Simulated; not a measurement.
Method: r²SCAN, scalar-relativistic; no spin polarisation; PAW, 500 eV, 10×10×10 k-mesh, Gaussian smearing of 0.05 eV. The datasets are the program's generated set soft_2.

A crystal of composition YX, relaxed at this level of theory, gives this pattern between 10° and 80°.

Cu Kα1 powder pattern (kinematic, no thermal factors).
2θ (°) (relative intensity): 23.48 (3), 33.45 (100), 48.02 (18), 54.12 (1), 59.78 (37), 70.27 (11)

Problem. Which lattice and cell does the pattern come from?

Solution. Cubic, space group Pm-3m (No. 221), a = 3.786 Å, b = 3.786 Å, c = 3.786 Å, α = 90.00°, β = 90.00°, γ = 90.00°. The line positions fix the lattice at most, not the space group, and lines under 1 % of the strongest aren't listed; this is the group of the computed cell.

A compound YX has these computed properties.

| Property | Result |
| --- | --- |
| Band gap | zero (metallic) |
| Density of states at the Fermi level | 1.4 states/(eV·atom) |
| Bader charges | Y 1.47; X -1.47 e |
| Formation energy from the elements (0 K, uncorrected) | -1.34 eV/atom |
| Bulk modulus (Birch–Murnaghan) | 68 GPa |
| Pressure derivative B0′ | 4.1 |

Sites: Y on 1a, X on 1b.

Problem. Which element is X?
A. I
B. Te
C. Sb
D. Sn

Solution. B. X is Te, so the compound is YTe.

This is a trial structure; measured cells of the compound in the Crystallography Open Database are in space group Fm-3m (rock salt).

These numbers lack spin–orbit coupling. The cell is a metal with an odd number of electrons, and spin polarisation wasn't tried.

Run times: 6 of the runs behind this (r2SCAN single point; inputs of 2 atoms) took 3.5 to 16 s of wall time each (median 3.8 s), on 2 threads of Arm Neoverse V2. Launch command: `dft run input.yaml --threads 2 --pin off --max-ram 2662MiB --backend cpu --events-out ev --progress --plain --runs-dir out`. The hosts were shared, so the times are rough. The program was a development build.
